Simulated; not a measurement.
**Equation of state of silver, bcc**

Method: DFT, revPBE, plane waves (420 eV) with PAW, scalar-relativistic. (PAW data from PBE, frozen cores regenerated.)

The cell is scaled uniformly from the relaxed one, with fractional coordinates and shape fixed. Energies are extrapolated to zero smearing, pressures are those at the given smearing. Magnetic state: spin not included.

```csv
V (Å³/atom),E − E₀ (meV/atom),P (GPa)
16.402,80.7,13.69
17.148,31.5,7.74
17.894,6.5,3.19
18.639,0.0,-0.27
19.385,7.7,-2.91
20.130,26.1,-4.89
20.876,52.5,-6.38
```

(1) Fit a third-order Birch-Murnaghan equation.

Results:

(1) V₀ = 18.57 Å³/atom, B₀ = 77 GPa, B₀′ = 5.8.

Time and hardware: 7 timed runs behind this (revPBE equation of state) took 0.85 to 1.4 s of wall time each (median 0.89 s), on 2 threads (processor not recorded). The program was a development build.
